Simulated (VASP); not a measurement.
Here is a VASP 6.6.1 calculation.

Contents of POSCAR:

```
YCu
1.0
    0.0000000000      2.8780000000      2.8780000000
    2.8780000000      0.0000000000      2.8780000000
    2.8780000000      2.8780000000      0.0000000000
Y Cu
1 1
Direct
    0.5000000000      0.5000000000      0.5000000000
    0.0000000000      0.0000000000      0.0000000000
```

The input INCAR.step1:

```
  ALGO = Normal
  EDIFF = 1E-7
  ENCUT = 520
  GGA = CA
  ISIF = 2
  ISMEAR = -1
  LASPH = T
  LCHARG = T
  LMAXMIX = 4
  LREAL = F
  LWAVE = F
  NELM = 60
  PREC = Accurate
  SIGMA = 0.05
```

Contents of KPOINTS.step1:

```
k-points
0
Gamma
  8 8 8
```

The input INCAR.step2:

```
  ALGO = Normal
  EDIFF = 1E-7
  ENCUT = 520
  GGA = CA
  ICHARG = 11
  ISIF = 2
  ISMEAR = 0
  LASPH = T
  LCHARG = F
  LMAXMIX = 4
  LREAL = F
  LWAVE = F
  NELM = 60
  PREC = Accurate
  SIGMA = 0.05
```

File KPOINTS.step2:

```
path GXWKGLUWLK,UX
20
line-mode
reciprocal
 0.0000000000  0.0000000000  0.0000000000  G
 0.5000000000  0.0000000000  0.5000000000  X

 0.5000000000  0.0000000000  0.5000000000  X
 0.5000000000  0.2500000000  0.7500000000  W

 0.5000000000  0.2500000000  0.7500000000  W
 0.3750000000  0.3750000000  0.7500000000  K

 0.3750000000  0.3750000000  0.7500000000  K
 0.0000000000  0.0000000000  0.0000000000  G

 0.0000000000  0.0000000000  0.0000000000  G
 0.5000000000  0.5000000000  0.5000000000  L

 0.5000000000  0.5000000000  0.5000000000  L
 0.6250000000  0.2500000000  0.6250000000  U

 0.6250000000  0.2500000000  0.6250000000  U
 0.5000000000  0.2500000000  0.7500000000  W

 0.5000000000  0.2500000000  0.7500000000  W
 0.5000000000  0.5000000000  0.5000000000  L

 0.5000000000  0.5000000000  0.5000000000  L
 0.3750000000  0.3750000000  0.7500000000  K

 0.6250000000  0.2500000000  0.6250000000  U
 0.5000000000  0.0000000000  0.5000000000  X
```

Potentials or basis: VASP PAW LDA potentials, release 64 (Y_sv, Cu).

Run with:

```sh
$ cat potpaw_LDA.64/Y_sv/POTCAR potpaw_LDA.64/Cu/POTCAR > POTCAR
$ cp INCAR.step1 INCAR
$ cp KPOINTS.step1 KPOINTS
$ mpirun -np 1 vasp_std > vasp.out
$ cp INCAR.step2 INCAR
$ cp KPOINTS.step2 KPOINTS
$ mpirun -np 1 vasp_std > vasp.out
```

Task: What does it give for the band gap along the path?

Result: None (metal or under the smearing width).

Levels at the corners of the path, in eV from the Fermi level:
```csv
point,band 7,band 8,band 9,band 10,band 11,band 12,band 13,band 14,band 15
Γ,-3.61,-3.46,-3.46,-3.46,1.97,1.97,1.97,3.25,3.25
X,-3.45,-3.19,-3.07,-3.07,-0.32,0.62,3.37,3.37,4.00
X,-3.45,-3.19,-3.07,-3.07,-0.32,0.62,3.37,3.37,4.02
W,-3.42,-3.34,-3.07,-2.75,-0.11,-0.11,0.37,4.07,4.18
W,-3.42,-3.34,-3.07,-2.75,-0.11,-0.11,0.37,4.07,4.18
K,-3.32,-3.20,-3.10,-2.95,-0.35,-0.28,1.53,2.88,3.64
K,-3.32,-3.20,-3.10,-2.95,-0.35,-0.28,1.53,2.88,3.64
Γ,-3.61,-3.46,-3.46,-3.46,1.97,1.97,1.97,3.25,3.25
Γ,-3.61,-3.46,-3.46,-3.46,1.97,1.97,1.97,3.25,3.25
L,-3.26,-3.13,-3.13,-2.58,-2.12,0.34,0.34,3.52,3.52
L,-3.26,-3.13,-3.13,-2.58,-2.12,0.34,0.34,3.52,3.52
U,-3.32,-3.20,-3.10,-2.95,-0.35,-0.28,1.53,2.88,3.64
U,-3.32,-3.20,-3.10,-2.95,-0.35,-0.28,1.53,2.88,3.64
W,-3.42,-3.34,-3.07,-2.75,-0.11,-0.11,0.37,4.06,4.18
W,-3.42,-3.34,-3.07,-2.75,-0.11,-0.11,0.37,4.09,4.18
L,-3.26,-3.13,-3.13,-2.58,-2.12,0.34,0.34,3.52,3.52
L,-3.26,-3.13,-3.13,-2.58,-2.12,0.34,0.34,3.52,3.52
K,-3.32,-3.20,-3.10,-2.95,-0.35,-0.28,1.53,2.88,3.64
U,-3.32,-3.20,-3.10,-2.95,-0.35,-0.28,1.53,2.88,3.64
X,-3.45,-3.19,-3.07,-3.07,-0.32,0.62,3.37,3.37,4.01
```

Caveat: the log is that of the step along the path at fixed density, whose energy, stress, charges and moments have no meaning.

Time and hardware: the LDA band structure behind this (2 atoms in its input) took 1.8 min (wall time) on one MPI rank of Intel Xeon Platinum 8488C (Sapphire Rapids). The host was shared, so the time is rough.
